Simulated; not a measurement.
Energy, volume and coordination in Mg3Si2N

Theory: DFT PBE, scalar-relativistic, plane waves, PAW. Settings: cutoff 420 eV, Γ-centred meshes spaced at most about 0.3 Å⁻¹, and about 0.25 Å⁻¹ or finer for metals (2π included), Gaussian smearing. No spin polarisation.

These are static total energies at zero pressure. Rows are sorted by volume; energies count from the lowest form computed. Coordination counts Mg or Si atoms around N (for each partner element, those within 1.25 times its shortest distance or 1.15 times the sum of covalent radii, where it is the nearest in units of that sum or under 1.3; the shortest distance is added where it is long for a bond).

```tsv
row	form	source	atoms	coordination	V (Å³/atom)	gap on mesh (eV)	ΔE (meV/atom)
1	P4/mmm	invented	6	N 8	14.7	0	0
2	P-3m1	invented	6	N 8 from 2.6 Å	15.7	0	?
3	P-4m2	invented	6	N 4	16.3	0	189
4	P6/mmm	invented	6	N 8 from 2.6 Å	16.4	0	419
5	P-6m2	invented	6	N 5	19.5	0	54
6	P6/mmm	invented	6	N 2	30.3	0	520
```

The cell of row 2:

```xyz
6
Lattice="4.4516 0.0000 0.0000 -2.2258 3.8552 0.0000 0.0000 0.0000 5.4817" Properties=species:S:1:pos:R:3 pbc="T T T"
Mg    2.2258    1.2851    4.8737
Mg    0.0000    2.5702    0.6080
Mg    0.0000    0.0000    2.7408
Si    2.2258    1.2851    2.1605
Si    0.0000    2.5702    3.3212
N     0.0000    0.0000    0.0000
```

Question: How far above the lowest form does the open row lie?

Answer: 275 meV/atom, which puts it above row 3 and below row 4. Counting Mg or Si atoms around N, row 2 has N 8 from 2.6 Å and the lowest form (row 1) has N 8.

An observed structure of this formula, if there is one, may be missing.

Weakly bound directions are ill-defined at this level, which has no dispersion term (P6/mmm at 30.3 Å³/atom), and this can change margins and order among such cells. Cells relaxed within their symmetry can be saddle points. Some candidate types were left out of the draw beforehand, so a known form may be missing.
